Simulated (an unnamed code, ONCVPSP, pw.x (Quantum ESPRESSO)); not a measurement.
# pw.x on fcc W: one setting changed

Potential: optimised norm-conserving Vanderbilt (ONCV), ONCVPSP 4.0.1.1 (patched build), LDA (Perdew-Wang 92); core [Kr] 4d10 4f14 5s2, reference 5p6 5d4 6s2; waves: 6s: rc 2.70 bohr, ncon 4, nbas 7, qcut 2.1 1/bohr, 2 projectors, debl 0.9 Ha; 5p: rc 2.62 bohr, ncon 3, nbas 6, qcut 5.8 1/bohr, 3 projectors, debl 2.9 Ha; 5d: rc 1.70 bohr, ncon 3, nbas 7, qcut 6.2 1/bohr, 2 projectors, debl 1.9 Ha; local part: polynomial inside 1.65 bohr (lpopt 5, dvloc0 6 Ha); core correction: Teter function fitted to the true core (icmod 2), fcfact 0.75. In the p channel the program set the typed energies aside and used -1.594, 0.050, 2.950 Ha.

The reference run (k-mesh 14³, cutoffs 50/200 Ry, Fermi–Dirac 0.01 Ry, mixing_beta 0.4, conv_thr 1e-9, no spin) gives -1.75 GPa at 15.687 Å³/atom, where all-electron LAPW gives 0.24 GPa. This run, with its own iteration cap, changes electron_maxstep to 2, a wrong or extreme entry chosen on purpose.

```
&control
  calculation='scf', prefix='x', pseudo_dir='./', outdir='./tmp', tstress=.true., disk_io='none'
/
&system
  ibrav=0, nat=1, ntyp=1, ecutwfc=50, ecutrho=200, nbnd=14,
  occupations='smearing', smearing='fd', degauss=0.01
/
&electrons
  conv_thr=1e-09, mixing_beta=0.4, electron_maxstep=2
/
ATOMIC_SPECIES
W 1.0 W.UPF
CELL_PARAMETERS angstrom
  0.00000000 1.98687235 1.98687235
  1.98687235 0.00000000 1.98687235
  1.98687235 1.98687235 0.00000000
ATOMIC_POSITIONS crystal
W 0.0000 0.0000 0.0000
K_POINTS automatic
14 14 14 0 0 0
```

```bash
pw.x < W.scf.in > W.scf.out
```

Question: How does the run end?

Answer: It does not reach self-consistency within its iteration cap.

```
Message from routine setup:
     using ibrav=0 with symmetry is DISCOURAGED, use correct ibrav instead
     lattice parameter (alat)  =       5.3099  a.u.
     unit-cell volume          =     105.8611 (a.u.)^3
     number of electrons       =        12.00
     number of Kohn-Sham states=           14
     kinetic-energy cutoff     =      50.0000  Ry
     charge density cutoff     =     200.0000  Ry
     scf convergence threshold =      1.0E-09
     Exchange-correlation= SLA  PW   NOGX NOGC
     number of k points=   104  Fermi-Dirac smearing, width (Ry)=  0.0100
     iteration #  1     ecut=    50.00 Ry     beta= 0.40
     total energy              =    -111.60659188 Ry
     estimated scf accuracy    <       0.03060801 Ry
     iteration #  2     ecut=    50.00 Ry     beta= 0.40
     total energy              =    -111.60630895 Ry
     estimated scf accuracy    <       0.00487565 Ry
     convergence NOT achieved after   2 iterations: stopping
     Message from routine punch:
     Nothing written, as per user request (disk_io='none')
```

The run took about 7 s on one core of a shared host (Neoverse-N1, 64 threads, 124 GiB, load 57).

Quantum ESPRESSO was version 7.5.
